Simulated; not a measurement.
A relaxed cell of Ga₂O₃ is given with its symmetry left out. The cell was found from a structure generator's guess, not taken from experiment.

All numbers below come from an electronic-structure code, DFT PBE, scalar-relativistic, plane waves, PAW. Cutoff 420 eV, Γ-centred mesh, Gaussian smearing, no spin polarisation.

```
Ga O
1.0
     3.02424    0.00000    0.00000
    -1.51212    2.61907    0.00000
     0.00000    0.00000    7.64263
Ga O
2 3
Direct
  0.33333 0.66667 0.31476
  0.66667 0.33333 0.68524
  0.00000 0.00000 0.50000
  0.33333 0.66667 0.78204
  0.66667 0.33333 0.21796
```

Formation energies are uncorrected and refer to the elements' standard structures at the same level (O₂ as a molecule).

Task: Find its symmetry and describe it.

Result: P-3m1 (No. 164). Conventional cell: a = 3.024 Å, c = 7.643 Å. Ga has 3 O at 1.90 Å and 3 O at 2.25 Å; O on a site of symmetry -3m is surrounded by 6 Ga at 2.25 Å; O on a site of symmetry 3m is surrounded by 3 Ga at 1.90 Å.

Task: How far does it lie from the elements in energy?

Result: −1.672 eV/atom. A negative formation energy is needed for stability but isn't enough: competing phases decide.

Task: Is it a metal?

Result: No, the gap on the 12×12×4 mesh is 2.61 eV.

The last run used a 12×12×4 mesh (in the run's order of axes) for its 5-atom cell and Gaussian smearing of 0.02 eV. No dispersion correction is applied, so the spacing and binding between layers, chains or molecules are poorly described. Kohn–Sham gaps at this level usually fall short of measured ones. A later test with randomly moved atoms led to a structure 11 meV/atom lower, so this end is a saddle point or a shallow minimum.

Wall-clock times with 5 atoms in the input, where recorded: PBE single point, 2 s; PBE cell relaxation (2 runs), 15 to 20 s each. They ran on one thread of AMD EPYC 7B13 (Zen 3). Launch command: `dft run input.yaml --threads 1 --pin off --max-ram 2560MiB --backend cpu --events-out ev --progress --plain --runs-dir out`. Each time covers all that its run computed. The hosts were shared with other jobs. The program was a development build.
